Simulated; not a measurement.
A single layer of GaPCl2 after relaxation (a trial structure of the chair type):

```
Ga P Cl
1.0
     3.93156    0.00000    0.00000
    -1.96578    3.40483    0.00000
     0.00000    0.00000   33.98667
Ga P Cl
1 1 2
Cartesian
  0.0000 2.2699 16.3936
  1.9658 1.1349 15.6409
  0.0000 2.2699 18.5399
  1.9658 1.1349 13.5755
```

Computed with DFT PBE+D3(BJ), scalar-relativistic, plane waves, PAW. Cutoff 420 eV; k points 9×9×1 on the computed 4-atom cell (Γ-centred); Gaussian smearing, width 0.02 eV; no spin polarisation. The sheet is isolated along c (Coulomb cut-off).

| Property | Result |
| --- | --- |
| Band gap on the sampled k points | 1.58 eV |
| Least direct gap | 1.58 eV (the gap is direct) |
| Ionisation potential from the Kohn-Sham band edge | 7.19 eV (top face), 5.58 eV (bottom face) |
| Electron affinity from the Kohn-Sham band edge | 5.61 eV (top face), 4.00 eV (bottom face) |
| Bader charges (e) | Ga1 1.05, P2 -0.03, Cl3 -0.50, Cl4 -0.52 |

Path Γ–M–K–Γ, 16 steps a segment, one row in 2; levels in eV from the Fermi level, bands counted among those of the PAW valence electrons:

```csv
k (1/Å),point,band 14,band 15,band 16,band 17,band 18,band 19
0.000,Γ,-1.89,-0.79,-0.79,0.79,1.61,3.89
0.115,,-1.91,-1.04,-0.83,1.04,1.70,3.83
0.231,,-1.98,-1.46,-0.93,1.38,1.98,3.79
0.346,,-2.08,-1.83,-1.05,1.59,2.15,4.07
0.461,,-2.19,-2.14,-1.17,1.74,2.08,4.48
0.577,,-2.40,-2.29,-1.27,1.76,2.04,4.43
0.692,,-2.59,-2.38,-1.34,1.66,2.11,4.21
0.807,,-2.70,-2.44,-1.39,1.57,2.19,4.03
0.923,M,-2.74,-2.46,-1.41,1.54,2.22,3.96
0.989,,-2.74,-2.48,-1.44,1.65,2.23,3.97
1.056,,-2.75,-2.53,-1.54,1.95,2.24,4.00
1.123,,-2.76,-2.57,-1.66,2.26,2.39,4.06
1.189,,-2.80,-2.57,-1.79,2.29,2.90,4.16
1.256,,-2.83,-2.55,-1.92,2.31,3.40,4.31
1.322,,-2.85,-2.51,-2.03,2.34,3.74,4.59
1.389,,-2.86,-2.49,-2.10,2.35,3.90,4.82
1.455,K,-2.86,-2.48,-2.13,2.36,3.93,4.87
1.589,,-2.87,-2.48,-2.05,2.33,3.84,4.77
1.722,,-2.88,-2.42,-1.88,2.24,3.62,4.61
1.855,,-2.84,-2.27,-1.69,2.10,3.29,4.46
1.988,,-2.62,-2.07,-1.46,1.92,2.95,4.01
2.121,,-2.30,-1.86,-1.22,1.72,2.58,3.73
2.255,,-2.04,-1.56,-1.00,1.47,2.13,3.69
2.388,,-1.92,-1.10,-0.84,1.10,1.73,3.81
2.521,Γ,-1.89,-0.79,-0.79,0.79,1.61,3.89
```

Time and hardware: the PBE+D3(BJ) single point behind this (4 atoms in its input) took 67 s of wall time on one thread (processor not recorded). The program was a development build.
